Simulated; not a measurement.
## Order these states of FeGe₃O₈ by energy

System: FeGe₃O₈, a cell of a measured crystal with one cation replaced (not relaxed); the cell holds 12 atoms. One Ge of COD entry 9007435 is replaced by Fe, with no charge compensation.

```yaml
crystal:
  lattice:
    - [4.39500, 0.00000, 0.00000]
    - [0.00000, 4.39500, 0.00000]
    - [0.00000, 0.00000, 5.72000]
  atoms:
    - { symbol: Fe, position: [0.00000, 0.00000, 0.00000] }
    - { symbol: Ge, position: [0.00000, 0.00000, 0.50000] }
    - { symbol: Ge, position: [0.50000, 0.50000, 0.25000] }
    - { symbol: Ge, position: [0.50000, 0.50000, 0.75000] }
    - { symbol: O, position: [0.30700, 0.30700, 0.00000] }
    - { symbol: O, position: [0.30700, 0.30700, 0.50000] }
    - { symbol: O, position: [0.19300, 0.80700, 0.25000] }
    - { symbol: O, position: [0.19300, 0.80700, 0.75000] }
    - { symbol: O, position: [0.69300, 0.69300, 0.00000] }
    - { symbol: O, position: [0.69300, 0.69300, 0.50000] }
    - { symbol: O, position: [0.80700, 0.19300, 0.25000] }
    - { symbol: O, position: [0.80700, 0.19300, 0.75000] }
```

Numbers behind element symbols give the atom's place in this list.

Level of theory: DFT, PBE+U, PAW, plane waves, scalar-relativistic.

* Hubbard term (Dudarev form): U − J = 2.5 eV on Fe d, on Löwdin-orthonormalised all-electron atomic orbitals
* Plane-wave cutoff: 420 eV
* k-point mesh: 3×3×2 (Γ-centred)
* Occupations: Fermi–Dirac smearing, 0.02 eV
* Valence electrons: 106

Site moments are integrals over atomic spheres and don't add up to the total.

A static U favours moments and orbital order; the result depends on U and need not be the measured state. With one magnetic atom in the cell its copies can only be parallel; orders in a larger cell may lie lower.

The mesh is coarse, so energy differences (and at times their sign) aren't converged.

Orders that need a larger cell or non-collinear spins weren't tried.

Problem. All of these are converged solutions of the same Hamiltonian in the same cell. Rank them by free energy, lowest first.
A. spin-polarised, site moments Fe1 1.64 μB, total 2.00 μB per cell, a gap of 0.59 eV on the k-mesh; pressure 10.9 GPa; occupation eigenvalues Fe1 up 0.47 0.49 0.99 1.00 1.00, down 0.21 0.23 0.35 0.38 0.98
B. non-magnetic (no spin polarisation), no gap on the k-mesh; pressure 10.9 GPa
C. spin-polarised, site moments Fe1 3.20 μB, total 4.00 μB per cell, no gap on the k-mesh; pressure 17.6 GPa; occupation eigenvalues Fe1 up 0.80 0.86 0.99 1.00 1.00, down 0.08 0.21 0.22 0.33 0.37

Solution. A (0.0 meV/atom), C (50.7 meV/atom), B (90.3 meV/atom).

Timing: 3 timed runs behind this (inputs of 12 atoms) needed 2.5 to 8 s of wall time each, on 4 threads of Arm Neoverse V2. Launch command: `dft run input.yaml --threads 4 --pin off --max-ram 9216MiB --backend cpu --events-out ev --progress --plain --runs-dir out`. The hosts were shared, so the times are rough. The program was a development build.
